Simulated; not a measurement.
Theory: DFT PBE, scalar-relativistic, plane waves, PAW. All cells share a 420 eV cutoff and Γ-centred k meshes spaced at most about 0.3 Å⁻¹ (about 0.25 or finer for metals, 2π included). No spin polarisation.

Temperature and zero-point effects are left out.

Two forms of IrRh5 were relaxed alike.

A.

```xyz
6
Lattice="2.7283 0.0000 0.0000 -1.3641 2.3628 0.0000 0.0000 0.0000 13.1908" Properties=species:S:1:pos:R:3 pbc="T T T"
Ir    1.3641    0.7876    6.5954
Rh    0.0000    1.5752    8.7932
Rh    0.0000    1.5752    0.0000
Rh    0.0000    1.5752    4.3976
Rh    1.3641    0.7876   11.0016
Rh    1.3641    0.7876    2.1892
```

B.

```xyz
6
Lattice="4.7218 0.0000 0.0000 -2.3609 4.0892 0.0000 0.0000 0.0000 4.4008" Properties=species:S:1:pos:R:3 pbc="T T T"
Ir    0.0000    0.0000    0.0000
Rh    2.3609    1.3631    0.0000
Rh    0.0000    2.7261    0.0000
Rh    1.5620    0.0000    2.2004
Rh   -0.7810    1.3527    2.2004
Rh    1.5799    2.7365    2.2004
```

Question: Which placement of the atoms is lower in energy, and by how much?

Answer: They are level within the accuracy (4 meV/atom apart, with B the lower in these runs). The two share one framework of sites and differ in which element sits where. A has Ir and Rh ordered on hcp sites, space group P-6m2 (No. 187), 14.2 Å³/atom and no gap on its mesh; B has Ir and Rh ordered on hcp sites, space group P-62m (No. 189), 14.2 Å³/atom and no gap. Counting all near atoms (those within 1.25 times the shortest distance at each site), A and B both have Ir 12, Rh 12. In A, Ir has 6 Rh at 2.70 Å and 6 Ir at 2.73 Å; Rh on a site of symmetry 3m is surrounded by 3 Ir at 2.70 Å and 9 Rh at 2.71–2.73 Å; Rh on a site of symmetry -6m2 has 12 Rh at 2.70–2.73 Å; 1 more site not described. In B, Ir has 12 Rh at 2.70–2.73 Å; Rh on a site of symmetry -6 has 9 Rh at 2.71–2.73 Å and 3 Ir at 2.73 Å; around Rh on a site of symmetry m2m lie 2 Ir at 2.70 Å and 10 Rh at 2.71–2.74 Å. Both come from invented guesses. The lowest form computed isn't among them: it has Ir and Rh ordered on fcc sites, space group P4/mmm (No. 123), 14.1 Å³/atom and lies 36 meV/atom below the best shown.

For metals, differences of a few meV/atom aren't resolved. Spin–orbit coupling, which can matter for Ir, is left out. Cells relaxed within their symmetry can be saddle points.
